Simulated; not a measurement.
All numbers below come from an electronic-structure code, DFT PBE, scalar-relativistic, plane waves, PAW. Cutoff 420 eV, Γ-centred meshes of about 0.25 Å⁻¹ or finer for metals and 0.3 Å⁻¹ for insulators (2π included), Gaussian smearing. These runs have no spin polarisation.

All energies are static (0 K, no zero-point motion).

Two relaxed structures of TiNiS₂:

A.

```
CELL_PARAMETERS angstrom
3.74211 0.00000 0.00000
0.00000 3.74211 0.00000
0.00000 0.00000 5.18133
ATOMIC_POSITIONS crystal
Ti 0.00000 0.00000 0.50000
Ni 0.50000 0.50000 0.00000
S 0.50000 0.00000 0.76779
S 0.00000 0.50000 0.23221
```

B.

```
CELL_PARAMETERS angstrom
1.86693 1.07787 6.88724
-1.86693 1.07787 6.88724
0.00000 -2.15574 6.88724
ATOMIC_POSITIONS crystal
Ti 0.61081 0.61081 0.61081
Ni 0.22455 0.22455 0.22455
S 0.85701 0.85701 0.85701
S 0.33473 0.33473 0.33473
```

Problem. Which would you expect to be lower, and how large is the difference?

Solution. B is lower, by 78 meV/atom. A has Ti and Ni ordered on zinc blende sites, space group P-4m2 (No. 115), 18.1 Å³/atom and no gap on its mesh; B has space group R3m (No. 160), 20.8 Å³/atom and a gap of 0.19 eV. Counting S atoms around Ni and Ti (those within 1.25 times the shortest such distance or 1.15 times the sum of covalent radii, 1.27 where that leaves under three; a plus sign parts nearer from farther groups), A has Ti 4, Ni 4 and B has Ti 3+3, Ni 4. In A, around Ti lie 4 S at 2.33 Å; Ni is surrounded by 4 S at 2.22 Å; S is surrounded by 2 Ni at 2.22 Å and 2 Ti at 2.33 Å. In B, Ti has 3 Ni at 2.42 Å, 3 S at 2.46 Å and 3 S at 2.81 Å; around Ni lie 4 S at 2.27–2.28 Å and 3 Ti at 2.42 Å; S on its first site is surrounded by 3 Ni at 2.27 Å and 3 Ti at 2.81 Å; 1 more site not described. Both come from trial cells of a structure search, whose lowest cell (P-3m1, 14.2 Å³/atom) lies 52 meV/atom below the lower of the two.

No dispersion correction is applied, so the spacing and binding between layers, chains or molecules are poorly described (R3m), and this can change margins and order among such cells. Kohn–Sham gaps at this level usually fall short of measured ones. No Hubbard U is applied to the 3d shell of Ni. Trial moments fell under 0.15 μB along the way in P-4m2; another start might hold them. Small gaps are read on the mesh alone, and bands can cross between its points. Cells relaxed within their symmetry can be saddle points. Some types were kept out of the candidates beforehand, so the set may lack a known form.

Run times: 4 of the runs behind this (PBE cell relaxation; inputs of 4 atoms) took 42 s to 7.1 min of wall time each, on one thread of AMD EPYC 7R43 (Zen 3). Launch command: `dft run input.yaml --threads 1 --pin off --max-ram 2560MiB --backend cpu --events-out ev --progress --plain --runs-dir out`. The hosts were shared with other jobs. The program was a development build.
